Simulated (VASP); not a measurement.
# BeS: G0W0, by functional

BeS, F-43m (no. 216), 2 atoms in the cell.

| Functional | Quasiparticle gap on the mesh (eV) | Gap of the starting point on the mesh (eV) | Quasiparticle gap at the zone centre (eV) | Starting gap at the zone centre (eV) | Correction of the gap between the band edges on the mesh (eV) | Time (s) |
|---|---|---|---|---|---|---|
| LDA | 4.38 | 2.88 | 7.22 | 5.51 | 1.50 | 23 |
| PBE | 4.46 | 3.10 | 7.35 | 5.65 | 1.36 | 26 |
| PBEsol | 4.40 | 2.91 | 7.27 | 5.58 | 1.49 | 19 |
| r2SCAN | 4.71 | 3.57 | 7.68 | 6.24 | 1.14 | 39 |
| HSE06 | 4.89 | 4.09 | 7.85 | 6.91 | 0.80 | 63 |
| PBE0 | 5.13 | 4.84 | 8.12 | 7.67 | 0.30 | 50 |
| HSE03 | 4.81 | 3.86 | 7.76 | 6.65 | 0.94 | 63 |
| B3LYP | 5.04 | 4.77 | 8.04 | 7.37 | 0.27 | 58 |

Limits: the gaps are those between levels on the mesh, so a band edge that lies off it isn't seen.

## Input of the first row

INCAR.step1:
```
SYSTEM = BeS
PREC = Accurate
ENCUT = 300
ISMEAR = 0
SIGMA = 0.05
LASPH = .TRUE.
LREAL = .FALSE.
GGA = CA
ALGO = Normal
EDIFF = 1E-8
NELM = 150
LWAVE = .TRUE.
LCHARG = .FALSE.
KPAR = 4
```

INCAR.step2, as INCAR.step1 but for:
```
- ALGO = Normal
- NELM = 150
+ ALGO = Exact
+ NELM = 1
+ ISTART = 1
+ NBANDS = 184
+ LOPTICS = .TRUE.
```

INCAR.step3:
```
SYSTEM = BeS
PREC = Accurate
ENCUT = 300
ISMEAR = 0
SIGMA = 0.05
LASPH = .TRUE.
LREAL = .FALSE.
GGA = CA
ALGO = EVGW0
NBANDS = 184
NBANDSGW = 8
ENCUTGW = 200
NOMEGA = 96
PRECFOCK = Fast
ISTART = 1
LWAVE = .FALSE.
LCHARG = .FALSE.
NELMGW = 1
OMEGAMAX = 20
KPAR = 4
```

KPOINTS:
```
k-points
0
Gamma
  4 4 4
```

POSCAR:
```
BeS
1.0
    0.0000000000      2.4250000000      2.4250000000
    2.4250000000      0.0000000000      2.4250000000
    2.4250000000      2.4250000000      0.0000000000
S Be
1 1
Direct
    0.7500000000      0.7500000000      0.7500000000
    0.0000000000      0.0000000000      0.0000000000
```

Commands (each step's output is kept before the next begins):
```
cat potpaw_LDA.64/S_GW/POTCAR potpaw_LDA.64/Be_GW/POTCAR > POTCAR
cp INCAR.step1 INCAR
mpirun -np 4 vasp_std > vasp.out
cp INCAR.step2 INCAR
mpirun -np 4 vasp_std > vasp.out
cp INCAR.step3 INCAR
mpirun -np 4 vasp_std > vasp.out
```

Changes of row 4 against the first:
```
(all steps)
- GGA = CA
+ METAGGA = R2SCAN
+ LMIXTAU = True
- cat potpaw_LDA.64/S_GW/POTCAR potpaw_LDA.64/Be_GW/POTCAR > POTCAR
+ cat potpaw_PBE.64/S_GW/POTCAR potpaw_PBE.64/Be_GW/POTCAR > POTCAR
```

VASP 6.6.1 took 23 s on 4 cores (Intel Xeon Platinum 8259CL @ 2.50GHz (Skylake/Cascade Lake)), a shared host.
